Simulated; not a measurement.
The elements of this relaxed trial crystal are hidden behind letters.

```
lattice vectors (Å)
   1.5688    0.9058   12.6629
  -1.5688    0.9058   12.6629
   0.0000   -1.8115   12.6629
fractional positions
X 0.0975 0.0975 0.0975
X 0.5000 0.5000 0.5000
X 0.9025 0.9025 0.9025
Z 0.3011 0.3011 0.3011
Z 0.6989 0.6989 0.6989
Q 0.3970 0.3970 0.3970
Q 0.7988 0.7988 0.7988
Q 0.2012 0.2012 0.2012
Q 0.6030 0.6030 0.6030
Q 0.0000 0.0000 0.0000
```

Theory: DFT PBE, scalar-relativistic, plane waves, PAW. The final run on the 10-atom cell used 420 eV, a Γ-centred 12×12×12 mesh, 0.02 eV smearing and no spin polarisation.

* Space group: R-3m (No. 166)
* Conventional cell: a = 3.138 Å, c = 37.989 Å
* Volume per atom: 10.80 Å³
* Density: 5.30 g/cm³
* Formation energy: −1.106 eV/atom
* Gap on the 12×12×12 mesh of the 10-atom cell: 0.59 eV

Energies are uncorrected and count from the elements' standard states at the same level.

Problem. X is a d-block element of period 4, Z is a p-block element of period 4 and Q is a p-block element of period 2. Which elements are they?

Solution. X = Sc, Z = Ga, Q = N, so the formula is Sc3Ga2N5. Density times volume gives a mean mass of 5.30 × 10.80/1.6605 = 34.5 u per atom, and this set has 34.4 u. Around Sc on a site of symmetry 3m lie 6 N at 2.22–2.24 Å and 3 Ga at 3.07 Å; Ga is surrounded by 6 N at 2.17–2.19 Å, 9 Ga at 3.05–3.14 Å and 3 Sc at 3.07 Å; around N on a site of symmetry 3m lie 3 Ga at 2.17 Å and 3 Sc at 2.22 Å; 3 more sites not described. Other sets within the hints have nearly the same mass, so mass alone doesn't settle it; this one was computed.

Kohn–Sham gaps at this level usually fall short of measured ones. Symmetry constrained the relaxation, so the result can be a saddle point.

Wall times with 10 atoms in the input, where recorded: PBE single point, 6.1 s; PBE cell relaxation (2 runs), 72 s to 3.9 min each. They ran on 4 threads of Intel Xeon at 2.5 GHz (Skylake/Cascade Lake). Launch command: `dft run input.yaml --threads 4 --pin off --max-ram 8192MiB --backend cpu --events-out ev --progress --plain --runs-dir out`. This isn't a like-for-like benchmark. The hosts were shared, and the program was a development build.
